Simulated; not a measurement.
## ZnSe3, before and after

This trial cell of ZnSe3 was written down by chemical analogy (Im-3, No. 204). Its size is a guess.

start.cif

```cif
data_structure
_symmetry_space_group_name_H-M 'Im-3'
_symmetry_Int_Tables_number 204
_cell_length_a 9.1200
_cell_length_b 9.1200
_cell_length_c 9.1200
_cell_angle_alpha 90.000
_cell_angle_beta 90.000
_cell_angle_gamma 90.000
_cell_volume 758.55
loop_
_atom_site_label
_atom_site_type_symbol
_atom_site_symmetry_multiplicity
_atom_site_Wyckoff_symbol
_atom_site_fract_x
_atom_site_fract_y
_atom_site_fract_z
_atom_site_occupancy
Zn1 Zn 8 c 0.25000 0.25000 0.25000 1
Se1 Se 24 g 0.50000 0.16000 0.35500 1
```

All numbers below come from DFT PBE, scalar-relativistic, plane waves, PAW. Cutoff 420 eV, Gaussian smearing, Γ-centred meshes. Cell and atoms relax first on a coarse mesh, the cell is then made exact in the group found at 0.06 to 0.08 Å, and last on a converged mesh; the steps can't lower the symmetry of their start. No spin polarisation.

end.cif

```cif
data_structure
_symmetry_space_group_name_H-M 'Im-3'
_symmetry_Int_Tables_number 204
_cell_length_a 9.2271
_cell_length_b 9.2271
_cell_length_c 9.2271
_cell_angle_alpha 90.000
_cell_angle_beta 90.000
_cell_angle_gamma 90.000
_cell_volume 785.58
loop_
_atom_site_label
_atom_site_type_symbol
_atom_site_symmetry_multiplicity
_atom_site_Wyckoff_symbol
_atom_site_fract_x
_atom_site_fract_y
_atom_site_fract_z
_atom_site_occupancy
Zn1 Zn 8 c 0.25000 0.25000 0.25000 1
Se1 Se 24 g 0.50000 0.16665 0.37304 1
```

The symmetry stays Im-3 (No. 204). The volume per atom grows by 3.6 %, from 23.7 to 24.5 Å³. The shortest distance goes from 2.61 Å (Zn–Se) to 2.34 Å (Se–Se).

| Item | Value |
| --- | --- |
| Volume per atom | 24.55 Å³ |
| Density | 5.11 g/cm³ |
| Energy over the elements | −0.08 eV/atom |
| Gap on the 6×6×6 mesh of the 16-atom cell | 0 eV (a metal) |

Formation energies are uncorrected and refer to the elements' standard structures at the same level.

The last run used Gaussian smearing of 0.10 eV. The reference form of Se is held partly by dispersion forces, which this level lacks. Symmetry constrained the relaxation, so the result can be a saddle point. Another cell of the same search, in P-42_1m, lies 183 meV/atom lower, so this cell isn't the stable form at this level.

Run times: 3 of the runs behind this (PBE cell relaxation; inputs of 8 to 16 atoms) needed 1.8 to 6.3 min of wall time each, on one thread of Arm Neoverse V1. Launch command: `dft run input.yaml --threads 1 --pin off --max-ram 2560MiB --backend cpu --events-out ev --progress --plain --runs-dir out`. The hosts were shared, and the program was a development build.
